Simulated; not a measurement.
Input, command and steps of a relaxation.

```yaml
crystal:
  lattice:
    - [-1.427691366, 1.427691366, 3.5023053823]
    - [1.427691366, -1.427691366, 3.5023053823]
    - [1.427691366, 1.427691366, -3.5023053823]
  atoms:
    - { symbol: Cr, position: [0.665, 0.665, 0.0] }
    - { symbol: Cr, position: [0.335, 0.335, 0.0] }
    - { symbol: C, position: [0.0, 0.0, 0.0] }
basis:
  ecutwfc: 420
kpoints:
  mp_grid: { grid: [8, 8, 8] }
hamiltonian:
  xc: pbe
scf:
  occupations: { method: gaussian, width: 0.1 }
  lower_state_search: "off"
output:
  forces: true
  stress: true
  eigenvalues: true
relax:
  adjacent_minimum: "off"
  f_tol: 0.04
  max_steps: 70
  cell: { stress_tol: 0.4 }
```

```bash
dft run input.yaml --threads 1 --pin off --max-ram 2560MiB --backend cpu --events-out ev --progress --plain --runs-dir out
```

Level of theory: DFT PBE, scalar-relativistic, plane waves, PAW.

Of 13 frames 10 are shown, positions in Å and forces in eV/Å; the SCF threshold varies from step to step. Steps run on the plane waves of an earlier cell, with a Pulay correction in the pressure. The basis is chosen afresh for the last frame, the zero of the energies, and at times for earlier ones too; energy and pressure step there, also at an unchanged geometry. Here that happened at step 10 (-30 meV/atom, 4.1 GPa); the frames before carry an error of that size.

```xyz
3
Lattice="-1.4277 1.4277 3.5023 1.4277 -1.4277 3.5023 1.4277 1.4277 -3.5023" Properties=species:S:1:pos:R:3:forces:R:3 pbc="T T T" step=1 free_energy_over_end_meV_per_atom=347.74 pressure_GPa=-8.44
Cr    0.0000    0.0000    4.6581    0.0000    0.0000   -1.9902
Cr    0.0000    0.0000    2.3465    0.0000    0.0000    1.9902
C     0.0000    0.0000    0.0000    0.0000    0.0000    0.0000
3
Lattice="-1.4042 1.4042 3.5190 1.4042 -1.4042 3.5190 1.4042 1.4042 -3.5190" Properties=species:S:1:pos:R:3:forces:R:3 pbc="T T T" step=2 free_energy_over_end_meV_per_atom=292.31 pressure_GPa=-2.36
Cr    0.0000    0.0000    4.6445    0.0000    0.0000   -1.5967
Cr    0.0000    0.0000    2.3935    0.0000    0.0000    1.5967
C     0.0000    0.0000    0.0000    0.0000    0.0000    0.0000
3
Lattice="-1.3338 1.3338 3.8608 1.3338 -1.3338 3.8608 1.3338 1.3338 -3.8608" Properties=species:S:1:pos:R:3:forces:R:3 pbc="T T T" step=4 free_energy_over_end_meV_per_atom=136.72 pressure_GPa=3.13
Cr    0.0000    0.0000    4.9215    0.0000    0.0000   -0.0061
Cr    0.0000    0.0000    2.8001    0.0000    0.0000    0.0061
C     0.0000    0.0000    0.0000    0.0000    0.0000    0.0000
3
Lattice="-1.3059 1.3059 4.0317 1.3059 -1.3059 4.0317 1.3059 1.3059 -4.0317" Properties=species:S:1:pos:R:3:forces:R:3 pbc="T T T" step=5 free_energy_over_end_meV_per_atom=72.61 pressure_GPa=4.28
Cr    0.0000    0.0000    5.0940    0.0000    0.0000    0.5136
Cr    0.0000    0.0000    2.9695    0.0000    0.0000   -0.5136
C     0.0000    0.0000    0.0000    0.0000    0.0000    0.0000
3
Lattice="-1.2728 1.2728 4.2068 1.2728 -1.2728 4.2068 1.2728 1.2728 -4.2068" Properties=species:S:1:pos:R:3:forces:R:3 pbc="T T T" step=6 free_energy_over_end_meV_per_atom=41.86 pressure_GPa=5.63
Cr    0.0000    0.0000    5.3000    0.0000    0.0000    0.5693
Cr    0.0000    0.0000    3.1137    0.0000    0.0000   -0.5693
C     0.0000    0.0000    0.0000    0.0000    0.0000    0.0000
3
Lattice="-1.2788 1.2788 4.2188 1.2788 -1.2788 4.2188 1.2788 1.2788 -4.2188" Properties=species:S:1:pos:R:3:forces:R:3 pbc="T T T" step=8 free_energy_over_end_meV_per_atom=37.51 pressure_GPa=-0.19
Cr    0.0000    0.0000    5.3292    0.0000    0.0000   -0.0005
Cr    0.0000    0.0000    3.1084    0.0000    0.0000    0.0005
C     0.0000    0.0000    0.0000    0.0000    0.0000    0.0000
3
Lattice="-1.2793 1.2793 4.2137 1.2793 -1.2793 4.2137 1.2793 1.2793 -4.2137" Properties=species:S:1:pos:R:3:forces:R:3 pbc="T T T" step=9 free_energy_over_end_meV_per_atom=37.47 pressure_GPa=0.01
Cr    0.0000    0.0000    5.3231    0.0000    0.0000   -0.0018
Cr    0.0000    0.0000    3.1044    0.0000    0.0000    0.0018
C     0.0000    0.0000    0.0000    0.0000    0.0000    0.0000
3
Lattice="-1.2793 1.2793 4.2137 1.2793 -1.2793 4.2137 1.2793 1.2793 -4.2137" Properties=species:S:1:pos:R:3:forces:R:3 pbc="T T T" step=10 free_energy_over_end_meV_per_atom=7.89 pressure_GPa=4.09
Cr    0.0000    0.0000    5.3231    0.0000    0.0000   -0.0178
Cr    0.0000    0.0000    3.1044    0.0000    0.0000    0.0178
C     0.0000    0.0000    0.0000    0.0000    0.0000    0.0000
3
Lattice="-1.2726 1.2726 4.3246 1.2726 -1.2726 4.3246 1.2726 1.2726 -4.3246" Properties=species:S:1:pos:R:3:forces:R:3 pbc="T T T" step=12 free_energy_over_end_meV_per_atom=0.37 pressure_GPa=-0.03
Cr    0.0000    0.0000    5.4549    0.0000    0.0000   -0.0020
Cr    0.0000    0.0000    3.1943    0.0000    0.0000    0.0020
C     0.0000    0.0000    0.0000    0.0000    0.0000    0.0000
3
Lattice="-1.2726 1.2726 4.3246 1.2726 -1.2726 4.3246 1.2726 1.2726 -4.3246" Properties=species:S:1:pos:R:3:forces:R:3 pbc="T T T" step=13 free_energy_over_end_meV_per_atom=0.00 pressure_GPa=0.03
Cr    0.0000    0.0000    5.4549    0.0000    0.0000   -0.0031
Cr    0.0000    0.0000    3.1943    0.0000    0.0000    0.0031
C     0.0000    0.0000    0.0000    0.0000    0.0000    0.0000
```

The start puts this composition into another compound's structure type, which needn't suit it. At the end the space group is I4/mmm (tolerance 0.05 Å).

It took 25 s on 1 thread of Arm Neoverse V2 (shared host), peak memory 0.32 GiB.

The k mesh is coarse. Spin polarisation was left out, and a magnetic state may lie lower.